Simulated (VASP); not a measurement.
Here is a VASP 6.6.1 calculation.

Contents of INCAR:

```
  PREC = Accurate
  ENCUT = 600
  EDIFF = 1E-6
  ISMEAR = -1
  SIGMA = 0.1
  LREAL = False
  LASPH = True
  NELM = 80
  ALGO = Normal
  ISIF = 3
  LWAVE = False
  LCHARG = False
  GGA = B5
  ALDAX = 1.0
  AGGAX = 1.0
  AGGAC = 1.0
  ALDAC = 0.0
  IBRION = 2
  NSW = 80
  EDIFFG = -0.01
```

The input KPOINTS:

```
Automatic mesh
0
Gamma
  13 13 13
```

POSCAR

```
Mn
1.0
    2.3324620846      0.0000000000      0.0000000000
    0.0000000000      2.3324620846      0.0000000000
    0.0000000000      0.0000000000      2.3324620846
Mn
1
Direct
    0.0000000000      0.0000000000      0.0000000000
```

Potentials or basis: VASP PAW PBE potentials, release 64 (Mn_pv).

Run with:

```sh
$ cat potpaw_PBE.64/Mn_pv/POTCAR > POTCAR
$ mpirun -np 1 vasp_std > vasp.out
```

Problem. Estimate the space group after relaxing (to 0.05 Å).

Solution. Pm-3m (No. 221).

Problem. Predict the band gap on the k mesh.

Solution. None (metal or under the smearing width).

Problem. Estimate the relaxed cell.

Solution. a = 2.315 Å, b = 2.315 Å, c = 2.315 Å, α = 90.00°, β = 90.00°, γ = 90.00°.

Final structure:
```yaml
crystal:
  lattice:
    - [2.31487, 0.00000, 0.00000]
    - [0.00000, 2.31487, 0.00000]
    - [0.00000, 0.00000, 2.31487]
  atoms:
    - { symbol: Mn, position: [0.00000, 0.00000, 0.00000] }
```

Caveat: the run has no spin polarisation. Spin polarisation is off, so any magnetic state and its effect on volume and gap are missing.

Timing: the BLYP cell relaxation behind this took 36 s (wall time) on one MPI rank of Intel Xeon Platinum 8559C (Emerald Rapids). The host was shared with other jobs.
